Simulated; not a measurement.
All numbers below come from an electronic-structure code, DFT PBE, scalar-relativistic, plane waves, PAW, and for the lanthanide a 4f-in-core norm-conserving potential. Plane waves to 690 eV, a 16×16×16 mesh through Γ for the 2-atom cell and 0.10 eV Gaussian smearing; no spin polarisation.

Energies over the elements count from the elements' standard structures at the same level, with no fitted energy shifts.

Question: Give a relaxed trial structure of a cubic metal made of Tm and Zn, with a formation energy near −0.38 eV/atom and a density near 9.00 g/cm³, in a cell of 2 atoms.

Answer: TmZn, space group Pm-3m (No. 221). Tm has 8 Zn at 3.04 Å and 6 Tm at 3.51 Å; around Zn lie 8 Tm at 3.04 Å and 6 Zn at 3.51 Å.

```xyz
2
Lattice="3.5102 0.0000 0.0000 0.0000 3.5102 0.0000 0.0000 0.0000 3.5102" Properties=species:S:1:pos:R:3 pbc="T T T"
Tm    1.7551    1.7551    1.7551
Zn    0.0000    0.0000    0.0000
```

The volume per atom is 21.63 Å³ and the density is 9.00 g/cm³. The formation energy is −0.38 eV/atom. The gap on the 16×16×16 mesh of the 2-atom cell is 0 eV (a metal).

The cell was reached from a generator's guess, though it ends in a space group that the Crystallography Open Database lists for this formula. The answer needn't be unique; the calculation gave this one.

A structure relaxed within its symmetry needn't be a true minimum.

The lanthanide is trivalent by construction, without f bands, f moments or other valences. The reference runs of the other elements, and any phases without the lanthanide, used 420 eV, which shifts energies against them by under 10 meV/atom. The lanthanide's reference is the lowest of its hcp, dhcp and fcc cells.

Wall time of the runs with 2 atoms in the input, where recorded: PBE single point, 4 s; PBE cell relaxation (2 runs), 24 to 98 s each. They ran on one thread of Intel Xeon at 2.5 GHz (Skylake/Cascade Lake). Launch command: `dft run input.yaml --threads 1 --pin off --max-ram 2560MiB --backend cpu --events-out ev --progress --plain --runs-dir out`. This isn't a like-for-like benchmark. The hosts were shared with other jobs. The program was a development build.
